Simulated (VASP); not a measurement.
# SiS: dipole of a molecule

SiS, molecule in box, 2 atoms in the cell. B3LYP; PAW potentials Si, S (PBE set).

Vacuum between images (Å): 15; Starting geometry: molecule relaxed first with PBE.

## Input

INCAR:
```
PREC = Accurate
ENCUT = 470
EDIFF = 1E-7
ISMEAR = 0
SIGMA = 0.01
LREAL = F
LASPH = T
ALGO = All
NELM = 120
LWAVE = F
LCHARG = F
GGA = B3
LHFCALC = T
AEXX = 0.2
AGGAX = 0.72
AGGAC = 0.81
ALDAC = 0.19
ISYM = 0
PRECFOCK = Fast
ISEARCH = 1
HFRCUT = -1
IDIPOL = 4
DIPOL = 0.5 0.5 0.5
LDIPOL = T
LVHAR = T
```

KPOINTS:
```
Automatic mesh
0
Gamma
  1 1 1
  0 0 0
```

POSCAR:
```
SiS
1.0
   16.9500000000      0.0000000000      0.0000000000
    0.0000000000     16.9500000000      0.0000000000
    0.0000000000      0.0000000000     16.9500000000
Si S
1 1
Direct
    0.4999999999      0.5000000000      0.4425808197
    0.5000000001      0.5000000000      0.5574191803
```

Commands:
```
cat potpaw_PBE.64/Si/POTCAR potpaw_PBE.64/S/POTCAR > POTCAR
mpirun -np 4 vasp_gam > vasp.out
```

## Result

- Dipole moment (D): 1.85
- HOMO under the vacuum level (eV): 7.85
- HOMO-LUMO gap (eV): 5.28

VASP 6.6.1 took 194 s on 4 cores (Intel Xeon 6975P-C (Granite Rapids)), a shared host.
